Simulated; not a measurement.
Method: DFT PBE, scalar-relativistic, plane waves, PAW. All cells share a 420 eV cutoff and Γ-centred k meshes spaced at most about 0.3 Å⁻¹ (about 0.25 or finer for metals, 2π included). No spin polarisation.

Temperature and zero-point effects are left out.

Two relaxed structures of HfAl₃N₄:

A.

Space group Pm-3m (No. 221). a = 4.272 Å, b = 4.272 Å, c = 4.272 Å, α = 90.00°, β = 90.00°, γ = 90.00°
| atom | site | symmetry | x | y | z |
| --- | --- | --- | --- | --- | --- |
| Hf | 1b | m-3m | 0.5000 | 0.5000 | 0.5000 |
| Al | 3d | 4/mm.m | 0.0000 | 0.0000 | 0.5000 |
| N | 3c | 4/mm.m | 0.5000 | 0.5000 | 0.0000 |
| N | 1a | m-3m | 0.0000 | 0.0000 | 0.0000 |

B.

Space group P-4m2 (No. 115). a = 3.230 Å, b = 3.230 Å, c = 9.043 Å, α = 90.00°, β = 90.00°, γ = 90.00°
| atom | site | symmetry | x | y | z |
| --- | --- | --- | --- | --- | --- |
| Hf | 1d | -4m2 | 0.0000 | 0.0000 | 0.5000 |
| Al | 1a | -4m2 | 0.0000 | 0.0000 | 0.0000 |
| Al | 2f | 2mm. | 0.5000 | 0.5000 | 0.2341 |
| N | 2g | 2mm. | 0.5000 | 0.0000 | 0.1168 |
| N | 2g | 2mm. | 0.0000 | 0.5000 | 0.3529 |

**Question.** Which is lower in energy, and by how much?

**Answer.** B is lower, by 197 meV/atom. A has Hf and Al ordered on rock salt sites, space group Pm-3m (No. 221), 9.7 Å³/atom and no gap on its mesh; B has Hf and Al ordered on zinc blende sites, space group P-4m2 (No. 115), 11.8 Å³/atom and no gap. Counting N atoms around Al and Hf (those within 1.25 times the shortest such distance or 1.15 times the sum of covalent radii), A has Hf 6, Al 6 and B has Hf 4, Al 4. The lower one is the more open, so pressure narrows the difference. In A, Hf is surrounded by 6 N at 2.14 Å and 12 Al at 3.02 Å; Al is surrounded by 6 N at 2.14 Å, 4 Hf at 3.02 Å and 8 Al at 3.02 Å; N on a site of symmetry 4/mmm is surrounded by 2 Hf at 2.14 Å and 4 Al at 2.14 Å; 1 more site not described. In B, Hf has 4 N at 2.09 Å; Al on a site of symmetry -4m2 has 4 N at 1.93 Å; around N on its first site lie 4 Al at 1.93 Å; 2 more sites not described. Both come from invented guesses.

Spin–orbit coupling, which can matter for Hf, is left out. A magnetic state wasn't ruled out in cells without spin, among them Pm-3m, P-4m2. Cells relaxed within their symmetry can be saddle points.
